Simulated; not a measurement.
## Guessed and relaxed cells of SiW₇

The guess for SiW₇ was proposed by analogy with related compounds (Pm-3, No. 200). Its size is a guess.

start.cif

```cif
data_structure
_symmetry_space_group_name_H-M 'Pm-3'
_symmetry_Int_Tables_number 200
_cell_length_a 5.0610
_cell_length_b 5.0610
_cell_length_c 5.0610
_cell_angle_alpha 90.000
_cell_angle_beta 90.000
_cell_angle_gamma 90.000
_cell_volume 129.63
loop_
_atom_site_label
_atom_site_type_symbol
_atom_site_symmetry_multiplicity
_atom_site_Wyckoff_symbol
_atom_site_fract_x
_atom_site_fract_y
_atom_site_fract_z
_atom_site_occupancy
Si1 Si 1 a 0.00000 0.00000 0.00000 1
W1 W 6 f 0.50000 0.25000 0.00000 1
W2 W 1 b 0.50000 0.50000 0.50000 1
```

Computed with an electronic-structure code, DFT PBE, scalar-relativistic, plane waves, PAW. Cutoff 420 eV, Gaussian smearing, Γ-centred meshes. Cell and atoms relax first on a coarse mesh, the cell is then made exact in the group found at 0.06 to 0.08 Å, and last on a converged mesh; the steps can't lower the symmetry of their start. No spin polarisation.

end.cif

```cif
data_structure
_symmetry_space_group_name_H-M 'Pm-3'
_symmetry_Int_Tables_number 200
_cell_length_a 5.0257
_cell_length_b 5.0257
_cell_length_c 5.0257
_cell_angle_alpha 90.000
_cell_angle_beta 90.000
_cell_angle_gamma 90.000
_cell_volume 126.94
loop_
_atom_site_label
_atom_site_type_symbol
_atom_site_symmetry_multiplicity
_atom_site_Wyckoff_symbol
_atom_site_fract_x
_atom_site_fract_y
_atom_site_fract_z
_atom_site_occupancy
Si1 Si 1 a 0.00000 0.00000 0.00000 1
W1 W 6 f 0.50000 0.24852 0.00000 1
W2 W 1 b 0.50000 0.50000 0.50000 1
```

The symmetry stays Pm-3 (No. 200). The volume per atom shrinks by 2.1 %, from 16.2 to 15.9 Å³. The shortest distance goes from 2.53 Å (W–W) to 2.50 Å (W–W).

```
Volume per atom                          : 15.87 Å³
Density                                  : 17.20 g/cm³
Energy over the elements                 : +0.06 eV/atom
Gap on the 6×6×6 mesh of the 8-atom cell : 0 eV (a metal)
```

The zero of energy is the elements' standard structures at the same level; no fitted shifts are applied. A positive value: parting into the elements would lower its energy.

The last run used Gaussian smearing of 0.10 eV. Spin–orbit coupling, which can matter for W, is left out. A later test with randomly moved atoms came back to the same energy, though modes that don't fit the test's cell weren't probed. Another cell of the same search, in P4/mmm, lies 13 meV/atom lower, so this cell isn't the stable form at this level.

Cost: 3 of the runs behind this (PBE cell relaxation; inputs of 8 atoms) needed 9 s to 1.9 min of wall time each, on one thread of Intel Xeon 6975P-C (Granite Rapids). Launch command: `dft run input.yaml --threads 1 --pin off --max-ram 2560MiB --backend cpu --events-out ev --progress --plain --runs-dir out`. The hosts were shared, and the program was a development build.
